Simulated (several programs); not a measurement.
**Many methods on one cell: SnFCl (Janus 1T monolayer)**

A free-standing Janus 1T monolayer of SnFCl, relaxed with r2SCAN in the unnamed code, was computed with several methods. The sheet's in-plane cell has a = 4.026 Å, b = 4.026 Å (γ = 120.0°), and its outermost atoms lie 2.30 Å apart along the normal. Sn is surrounded by 3 F at 2.42 Å and 3 Cl at 2.84 Å; F is surrounded by 3 Sn at 2.42 Å; Cl is surrounded by 3 Sn at 2.84 Å. The cell comes from a prototype generator: it can be a known phase or a hypothetical one. Spin polarisation is off.

```
CELL_PARAMETERS angstrom
4.02586 0.00000 0.00000
-2.01293 3.48649 0.00000
0.00000 0.00000 28.83815
ATOMIC_POSITIONS crystal
Sn 0.00000 0.00000 0.32338
F 0.33333 0.66667 0.34631
Cl 0.66667 0.33333 0.26658
```
Two periodic directions, a and b.

Gaps and times are for a single point on this cell. Times are rough, from shared hosts (Arm Neoverse V1; Intel Xeon 6975P-C), and each method has its own mesh and cell size. PM6 (MOPAC), PM7 (MOPAC), GFN1-xTB (tblite), GFN2-xTB (tblite) treat a cluster of cells at its zone centre, which samples few k points: where these miss a band edge, the gap comes out too large for that reason alone. Gaps from k meshes are read at a limited set of points (mesh, symmetry points, PBE's band edges), so each method's own least gap may be somewhat smaller. xTB and the PM methods were fitted mostly to molecules, and can miss a solid's gap by electronvolts. Minimal bases can be far off for gaps. Times of the plane-wave rungs are withheld (a dash), since they come from other jobs, hosts and meshes; the meshes of hybrids and Hartree-Fock don't converge their gaps to the digits shown. GLLB-SC's gap includes the derivative discontinuity. d marks a direct gap, i an indirect one (no mark: not told apart), a dash a value that wasn't computed or didn't pass its checks.

```tsv
method	kind	gap (eV)	atoms computed	processor time
PM7 (MOPAC)	semi-empirical	6.91	cluster	–
PM6 (MOPAC)	semi-empirical	6.72	cluster	–
GFN1-xTB (tblite)	tight binding	5.22	cluster	–
GFN2-xTB (tblite)	tight binding	5.20	cluster	–
PBE/single zeta (GPAW)	small basis	2.14 i	3	–
light PBE (260 eV, its own mesh)	light plane-wave	2.72 i	3	4.7 s
LDA	semilocal	2.60 i	3	–
PBE	semilocal	2.68 i	3	–
r2SCAN	semilocal	2.98 i	3	–
PBE+SOC	semilocal	2.64 i	3	–
GLLB-SC (GPAW)	model potential	4.71	3	–
HSE06	hybrid	3.60 i	3	–
r2SCANh	hybrid	3.59 i	3	–
PBE0	hybrid	4.32 i	3	–
LC-ωPBE	hybrid	8.39 i	3	–
HSE06+SOC	hybrid	3.56 i	3	–
```

Against HSE06 (3.60 eV) the nearest gap at the points sampled is that of r2SCANh (0.00 eV) and the farthest that of LC-ωPBE (+4.79 eV). HSE06 is only a yardstick of convenience, and nearness to it can be luck.

Only the rows marked +SOC include spin-orbit coupling.
